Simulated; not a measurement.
All numbers below come from DFT PBE, scalar-relativistic, plane waves, PAW. All cells share a 420 eV cutoff and Γ-centred k meshes spaced about 0.3 Å⁻¹ or finer (0.25 for metals, 2π included). No spin polarisation.

All energies are static (0 K, no zero-point motion).

Two relaxed structures of SiF7:

1.

```xyz
8
Lattice="5.3623 0.0000 0.0000 -2.6812 4.6439 0.0000 0.0000 0.0000 6.8167" Properties=species:S:1:pos:R:3 pbc="T T T"
Si    0.0000    0.0000    0.0000
F     2.6812    1.5480    4.1083
F     2.6812    1.5480    2.7084
F     1.6212    0.0266    0.0000
F     4.5287    1.3907    0.0000
F     1.8936    3.2266    0.0000
F     0.0000    0.0000    5.1279
F     0.0000    0.0000    1.6888
```

2.

```xyz
8
Lattice="1.8120 -4.9885 0.0000 1.8120 4.9885 0.0000 0.0000 0.0000 8.6986" Properties=species:S:1:pos:R:3 pbc="T T T"
Si    0.0000    0.0000    0.0000
F     1.8120    3.8192    7.5216
F     1.8120   -3.8192    7.5216
F     1.8120   -3.8192    1.1770
F     1.8120    3.8192    1.1770
F     1.8120    0.0000    3.6479
F     1.8120    0.0000    5.0507
F     1.8120    0.0000    0.0000
```

Question: Which is lower in energy, and by how much?

Answer: Cell 1 is lower, by 11 meV/atom. Cell 1 has space group P-6 (No. 174), 21.2 Å³/atom and no gap on its mesh; cell 2 has space group Cmmm (No. 65), 19.7 Å³/atom and no gap. Counting F atoms around Si (those within 1.25 times the shortest such distance or 1.15 times the sum of covalent radii, 1.27 where that leaves under three; a plus sign parts nearer from farther groups), cell 1 has Si 5 and cell 2 has Si 4+2. Cell 1 and cell 2 both hold F–F pairs. In cell 1, Si is surrounded by 5 F at 1.62–1.69 Å; around F on a site of symmetry 3 lies 1 F at 1.40 Å; around F on a site of symmetry m lies 1 Si at 1.62 Å; 1 more site not described. In cell 2, Si is surrounded by 4 F at 1.66 Å and 2 F at 1.81 Å; F on a site of symmetry m has 1 Si at 1.66 Å; around F on a site of symmetry mm2 lies 1 F at 1.40 Å; 1 more site not described. Both come from trial cells of a structure search, whose lowest cell (P23, 30.0 Å³/atom) lies 136 meV/atom below the lower of the two.

For metals, differences of a few meV/atom aren't resolved. Weakly bound directions are ill-defined at this level, which has no dispersion term (P-6, Cmmm), and this can change margins and order among such cells. In P-6, Cmmm an odd number of electrons in the primitive cell allows no gap without spin; a larger cell or a magnetic state could open one. A magnetic state wasn't ruled out in cells without spin, among them P-6, Cmmm. Cells relaxed within their symmetry can be saddle points. Some candidate types were left out of the draw beforehand, so a known form may be missing.

Wall times, where recorded: PBE single point (4 runs, 8 atoms), 24 to 63 s each; PBE cell relaxation (3 runs, 8 to 16 atoms), 44 to 75 s each. They ran on one thread of Arm Neoverse V2. Launch command: `dft run input.yaml --threads 1 --pin off --max-ram 2560MiB --backend cpu --events-out ev --progress --plain --runs-dir out`. This isn't a like-for-like benchmark. The hosts were shared with other jobs. The program was a development build.
